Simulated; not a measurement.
LuNi2Si2 (ThCr2Si2-type structure)

Computed with an electronic-structure code (plane waves, PAW, 420 eV cutoff): PBE with spin–orbit coupling, two-component spinors, 10×10×10 k-mesh, Gaussian smearing of 0.05 eV. The datasets are the program's generated set soft_2.

```
CELL_PARAMETERS angstrom
-1.95654 1.95654 4.75806
1.95654 -1.95654 4.75806
1.95654 1.95654 -4.75806
ATOMIC_POSITIONS crystal
Lu 0.00000 0.00000 0.00000
Ni 0.75000 0.25000 0.50000
Ni 0.25000 0.75000 0.50000
Si 0.37537 0.37537 0.00000
Si 0.62463 0.62463 0.00000
```

The start was a prototype's sites filled with these elements; the Crystallography Open Database holds the compound in this structure.

Magnetic state: non-magnetic, site spin moments none.

The run above is the reference. The same cell was run again with other input settings; several of them aren't fit for production, so the rows show the settings' effect and aren't properties of the material.

```tsv
keys changed	outcome	ΔE (meV/atom)	P (GPa)	gap on the mesh (eV)	cell moment (μB)	largest force component (eV/Å)	SCF iterations	rough core-seconds	new warnings
none (reference)	converged	0.0	0.0	metal	0.00	0.008	–	–	–
hamiltonian.hubbard: {"sites": [{"species": "Ni", "l": "d", "u_eff": 3.0}], "double_counting": "fll"}	converged	–	-0.1	metal	0.00	0.057	21	240	filled band counts differ across k points
scf.n_extra_bands: 32; hamiltonian.xc: "pbe" → "revpbe"	converged	–	2.5	metal	0.00	0.060	20	210	–
scf.occupations.width: 0.05 → null; scf.occupations.method: "gaussian" → "tetrahedron"	converged	-1.0	0.0	metal	0.00	0.010	20	300	band table not solved further; tetrahedron derivatives may miss energy slope
scf.convergence.dr2_threshold: 0.0001; accuracy: "low"	converged	0.0	0.0	metal	0.00	0.008	18	230	force scf threshold loose
scf.mixing.preconditioner: "local_kerker"	converged	0.0	0.0	metal	0.00	0.008	19	220	–
```

ΔE is the energy with the smearing extrapolated to zero. It is left out where the change alters the Hamiltonian or the spin treatment. The varied runs start from atomic densities (corrected by the program's trained start where that serves), with the default search for lower states unless a row changes it.

(1) What happens with these changes: hamiltonian.dispersion: "d3bj"?

(2) What happens with these changes: basis.xc_grid: 2; kpoints.mp_grid.shift: [0.5, 0.5, 0.5]?

Answers:

(1) outcome converged, P (GPa) -4.9, gap on the mesh (eV) metal, cell moment (μB) 0.00, largest force component (eV/Å) 0.003, SCF iterations 18, rough core-seconds 280.

(2) outcome converged, ΔE (meV/atom) -0.5, P (GPa) 0.0, gap on the mesh (eV) metal, cell moment (μB) 0.00, largest force component (eV/Å) 0.012, SCF iterations 18, rough core-seconds 250.

Changing scf.mixing.preconditioner only steers the path to self-consistency, so the energy stays within 0.5 meV/atom.

The pair part of a dispersion correction pulls inward (a three-body part mostly pushes out), and in metals and ionic crystals with large ions it often overbinds.

2 further runs (cut off, refused for memory, with changed atoms or starts, or in doubt) are left out.

Of the reference: The starting moments died out; a magnetic state reached from other starts isn't excluded.

Hardware used for the timed runs behind this: 4 threads of Intel Xeon 6975P-C (Granite Rapids). The hosts were shared, and the program was a development build.
